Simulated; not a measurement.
Method: DFT PBE, scalar-relativistic, plane waves, PAW. Settings: cutoff 420 eV, Γ-centred meshes spaced at most about 0.3 Å⁻¹, and about 0.25 Å⁻¹ or finer for metals (2π included), Gaussian smearing. Spin is collinear.

Each guess is relaxed in cell and atoms at zero pressure, on a coarse mesh first where it starts far from rest and then on a converged one. The steps can't lower the symmetry of the start, but it can rise. Energies are static (0 K, no zero-point motion).

Two unrelaxed guesses for YF5:

Guess 1.

```cif
data_structure
_symmetry_space_group_name_H-M 'P6/mmm'
_symmetry_Int_Tables_number 191
_cell_length_a 4.1598
_cell_length_b 4.1598
_cell_length_c 5.6467
_cell_angle_alpha 90.000
_cell_angle_beta 90.000
_cell_angle_gamma 120.000
_cell_volume 84.62
loop_
_atom_site_label
_atom_site_type_symbol
_atom_site_symmetry_multiplicity
_atom_site_Wyckoff_symbol
_atom_site_fract_x
_atom_site_fract_y
_atom_site_fract_z
_atom_site_occupancy
Y1 Y 1 b 0.00000 0.00000 0.50000 1
F1 F 4 h 0.66667 0.33333 0.79599 1
F2 F 1 a 0.00000 0.00000 0.00000 1
```

Guess 2.

```cif
data_structure
_symmetry_space_group_name_H-M 'P6/mmm'
_symmetry_Int_Tables_number 191
_cell_length_a 5.0378
_cell_length_b 5.0378
_cell_length_c 3.9243
_cell_angle_alpha 90.000
_cell_angle_beta 90.000
_cell_angle_gamma 120.000
_cell_volume 86.25
loop_
_atom_site_label
_atom_site_type_symbol
_atom_site_symmetry_multiplicity
_atom_site_Wyckoff_symbol
_atom_site_fract_x
_atom_site_fract_y
_atom_site_fract_z
_atom_site_occupancy
Y1 Y 1 a 0.00000 0.00000 0.00000 1
F1 F 2 c 0.33333 0.66667 0.00000 1
F2 F 3 g 0.50000 0.00000 0.50000 1
```

Task: Which guess leads to the lower structure, and by how much?

Result: Guess 1 ends lower, by 225 meV/atom. Guess 1: P6/mmm at 14.1 Å³/atom → P6/mmm at 11.8 Å³/atom; Guess 2: P6/mmm at 14.4 Å³/atom → P6/mmm at 12.2 Å³/atom. Counting F atoms around Y (those within 1.25 times the shortest such distance or 1.15 times the sum of covalent radii, 1.27 where that leaves under three; a plus sign parts nearer from farther groups), the end of guess 1 has Y 2+12 and the end of guess 2 has Y 6. End of guess 1. Conventional cell: a = 4.286 Å, c = 4.452 Å. Y has 2 F at 2.23 Å and 12 F at 2.65 Å; F on a site of symmetry 6/mmm is surrounded by 2 Y at 2.23 Å and 12 F at 2.79 Å; F on a site of symmetry 3m is surrounded by 1 F at 1.89 Å, 4 F at 2.47–2.56 Å, 3 Y at 2.65 Å and 3 F at 2.79 Å. End of guess 2. Conventional cell: a = 4.100 Å, c = 5.018 Å. Around Y lie 6 F at 2.37 Å; F on a site of symmetry -6m2 is surrounded by 3 Y at 2.37 Å, 3 F at 2.37 Å and 6 F at 2.77 Å; F on a site of symmetry mmm is surrounded by 4 F at 2.05 Å and 4 F at 2.77 Å (long against covalent radii, as for large ions).

Ends held by symmetry can be saddle points. No dispersion correction is applied, so the spacing and binding between layers, chains or molecules are poorly described (P6/mmm at 12.2 Å³/atom), and this can change margins and order among such cells. Another magnetic order may lie lower.
